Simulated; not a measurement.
# BPt (I4/mmm): equation of state

Aim: energy against volume of BPt in PBE, for its equilibrium volume and stiffness.

All numbers are computed with an electronic-structure code; they aren't measurements. Logs are shortened: lines on timing, memory, paths and dates and some standing lists are left out, and cuts for length are marked.

## 1. The crystal as given

The structure is tetragonal, space group I4/mmm (No. 139). The conventional cell has a = 3.223 Å, b = 3.223 Å, c = 4.503 Å, α = 90.00°, β = 90.00°, γ = 90.00°. B (site symmetry 4/mmm) is surrounded by 6 Pt at 2.25 to 2.28 Å. Pt (site symmetry 4/mmm) is surrounded by 6 B at 2.25 to 2.28 Å.

The cell was built by a generator and needn't be a form met in nature.

## 2. Equation of state, PBE

Potentials or basis: all-electron LAPW, scalar-relativistic.

This step only gathers the single runs of the series.

What came out:

| Quantity | Value |
| --- | --- |
| Equilibrium volume | 11.65 Å³/atom |
| Bulk modulus at fixed shape and positions | 238 GPa |
| Pressure derivative of the bulk modulus | 4.7 |

Energy against volume, from the lowest point:
```tsv
volume (Å³/atom)	energy (meV/atom)
10.991	31.21
11.224	12.50
11.458	2.40
11.692	0.00
11.926	4.46
12.160	15.04
12.394	31.05
```

Caveat: the cell was scaled at fixed shape and fractional positions, which overstates the stiffness of a crystal with free parameters, most of all of layers and chains.

The PBE equation of state behind this (2 atoms in its input) took 4.8 min on one thread of Arm Neoverse V1. The host was shared, and the program was a development build.
